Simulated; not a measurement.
Computed with an electronic-structure code, DFT PBE, scalar-relativistic, plane waves, PAW. Settings: cutoff 420 eV, Γ-centred meshes spaced at most about 0.3 Å⁻¹, and about 0.25 Å⁻¹ or finer for metals (2π included), Gaussian smearing. No spin polarisation in the final relaxations.

Temperature and zero-point effects are left out. All come from trial cells, and lower structures may exist.

**Question.** Order these relaxed structures of SiC₄ by energy, lowest first, with the energy over the lowest of them.
1.

```cif
data_structure
_symmetry_space_group_name_H-M 'P4mm'
_symmetry_Int_Tables_number 99
_cell_length_a 3.5470
_cell_length_b 3.5470
_cell_length_c 5.6238
_cell_angle_alpha 90.000
_cell_angle_beta 90.000
_cell_angle_gamma 90.000
_cell_volume 70.75
loop_
_atom_site_label
_atom_site_type_symbol
_atom_site_symmetry_multiplicity
_atom_site_Wyckoff_symbol
_atom_site_fract_x
_atom_site_fract_y
_atom_site_fract_z
_atom_site_occupancy
Si1 Si 1 a 0.00000 0.00000 0.63891 1
C1 C 4 e 0.00000 0.29599 0.95252 1
```

2.

```cif
data_structure
_symmetry_space_group_name_H-M 'I4/mmm'
_symmetry_Int_Tables_number 139
_cell_length_a 6.9014
_cell_length_b 6.9014
_cell_length_c 2.4908
_cell_angle_alpha 90.000
_cell_angle_beta 90.000
_cell_angle_gamma 90.000
_cell_volume 118.64
loop_
_atom_site_label
_atom_site_type_symbol
_atom_site_symmetry_multiplicity
_atom_site_Wyckoff_symbol
_atom_site_fract_x
_atom_site_fract_y
_atom_site_fract_z
_atom_site_occupancy
Si1 Si 2 a 0.00000 0.00000 0.00000 1
C1 C 8 h 0.72194 0.72194 0.00000 1
```

3.

```cif
data_structure
_symmetry_space_group_name_H-M 'Pmna'
_symmetry_Int_Tables_number 53
_cell_length_a 5.6543
_cell_length_b 3.7868
_cell_length_c 3.9198
_cell_angle_alpha 90.000
_cell_angle_beta 90.000
_cell_angle_gamma 90.000
_cell_volume 83.93
loop_
_atom_site_label
_atom_site_type_symbol
_atom_site_symmetry_multiplicity
_atom_site_Wyckoff_symbol
_atom_site_fract_x
_atom_site_fract_y
_atom_site_fract_z
_atom_site_occupancy
Si1 Si 2 a 0.50000 0.00000 0.50000 1
C1 C 4 f 0.87716 0.50000 0.50000 1
C2 C 4 g 0.75000 0.72552 0.75000 1
```

4.

```cif
data_structure
_symmetry_space_group_name_H-M 'P1'
_symmetry_Int_Tables_number 1
_cell_length_a 3.4395
_cell_length_b 4.4299
_cell_length_c 6.3199
_cell_angle_alpha 86.024
_cell_angle_beta 77.128
_cell_angle_gamma 68.567
_cell_volume 87.37
loop_
_atom_site_label
_atom_site_type_symbol
_atom_site_symmetry_multiplicity
_atom_site_Wyckoff_symbol
_atom_site_fract_x
_atom_site_fract_y
_atom_site_fract_z
_atom_site_occupancy
Si1 Si 1 a 0.94663 0.32741 0.91275 1
Si2 Si 1 a 0.15444 0.69023 0.30433 1
C1 C 1 a 0.53110 0.76719 0.46296 1
C2 C 1 a 0.60648 0.79314 0.90444 1
C3 C 1 a 0.46599 0.11428 0.42857 1
C4 C 1 a 0.84881 0.00442 0.78196 1
C5 C 1 a 0.37603 0.24731 0.23418 1
C6 C 1 a 0.45621 0.17430 0.66367 1
C7 C 1 a 0.27072 0.02000 0.09894 1
C8 C 1 a 0.34359 0.86171 0.70819 1
```

**Answer.** 3 (0 meV/atom), 1 (276 meV/atom), 4 (336 meV/atom), 2 (682 meV/atom). Forms: 3 Pmna; 1 P4mm; 4 P1; 2 I4/mmm. Counting C atoms around Si (those within 1.25 times the shortest such distance or 1.15 times the sum of covalent radii, 1.27 where that leaves under three; a plus sign parts nearer from farther groups; the shortest distance is added where it exceeds 1.18 times the sum of covalent radii; a slash parts the counts of unlike sites): cell 3 has Si 4; cell 1 has Si 4; cell 4 has Si 4/4+1; cell 2 has Si 12 from 2.5 Å. Cell 3 holds C–C nets (shortest 1.39 Å); cell 1 holds C–C nets (shortest 1.45 Å); cell 4 holds C–C nets (shortest 1.37 Å); cell 2 holds Si–Si chains (shortest 2.49 Å) and C–C chains (shortest 1.36 Å). Even the lowest lies +0.57 eV/atom against the elements.

Weakly bound directions are ill-defined at this level, which has no dispersion term (P4mm), and this can change margins and order among such cells. With atoms moved at random, P4mm came back. Other cells relaxed within their symmetry can be saddle points. Some structure types and database cells were kept out of the candidates from the start, so a known form may be missing.

Time and hardware: 4 of the runs behind this (PBE cell relaxation; inputs of 5 to 10 atoms) took 33 s to 4.8 min of wall time each, on one thread of Arm Neoverse V1. Launch command: `dft run input.yaml --threads 1 --pin off --max-ram 2560MiB --backend cpu --events-out ev --progress --plain --runs-dir out`. The hosts were shared, and the program was a development build.
